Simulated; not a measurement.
## Li$_{3}$Sb: frozen-core PAW against all-electron methods

```
Sb Li
1.0
     0.00000    3.27491    3.27491
     3.27491    0.00000    3.27491
     3.27491    3.27491    0.00000
Sb Li
1 3
Direct
  0.00000 0.00000 0.00000
  0.50000 0.50000 0.50000
  0.25000 0.25000 0.25000
  0.75000 0.75000 0.75000
```

Atom numbers follow the list: Sb1, Li2, Li3, Li4.

The cell was built from the D03 type and relaxed in the same program, and has space group Fm-3m; it needn't be a known or the stable phase.

No spin–orbit coupling, which matters for the heavy atoms here.

All numbers are computed: DFT, PBE, PAW with the program's default frozen-core files, scalar-relativistic; DFT, PBE, all-electron LAPW, scalar-relativistic.

For PAW: a Γ-centred 11×11×11 k mesh, Fermi–Dirac smearing of 0.05 eV, cutoff 420 eV, no spin polarisation. LAPW targets a basis error of 1 meV/atom. The runs share mesh, smearing and spin set-up. Plane-wave (PAW) pressures include the program's estimate of the Pulay term.

Stress and pressure are positive in compression.

Levels count from the top of the valence band.

PAW results:

```json
{"quantity": "pressure (GPa)", "PAW": "0.00"}
{"quantity": "band gap (eV)", "PAW": "0.709"}
{"quantity": "highest filled level at U (eV)", "PAW": "-1.781"}
{"quantity": "lowest empty level at U (eV)", "PAW": "1.510"}
{"quantity": "highest filled level at Γ (eV)", "PAW": "-0.008"}
{"quantity": "lowest empty level at Γ (eV)", "PAW": "2.282"}
{"quantity": "highest filled level at W (eV)", "PAW": "-2.498"}
{"quantity": "lowest empty level at W (eV)", "PAW": "2.867"}
```

Q: What does full-potential LAPW give for the same quantities?

A: 
| quantity | LAPW |
| --- | --- |
| pressure (GPa) | 0.01 |
| band gap (eV) | 0.709 |
| highest filled level at U (eV) | -1.781 |
| lowest empty level at U (eV) | 1.510 |
| highest filled level at Γ (eV) | -0.008 |
| lowest empty level at Γ (eV) | 2.284 |
| highest filled level at W (eV) | -2.498 |
| lowest empty level at W (eV) | 2.867 |

Of two timed runs behind this (inputs of 4 atoms), the shorter needed 16 s of wall time and the longer 30 s, on one thread of Arm Neoverse V1. Launch command: `dft run input.yaml --threads 1 --pin off --max-ram 3072MiB --backend cpu --events-out ev --progress --plain --runs-dir out`. The hosts were shared, and the program was a development build.
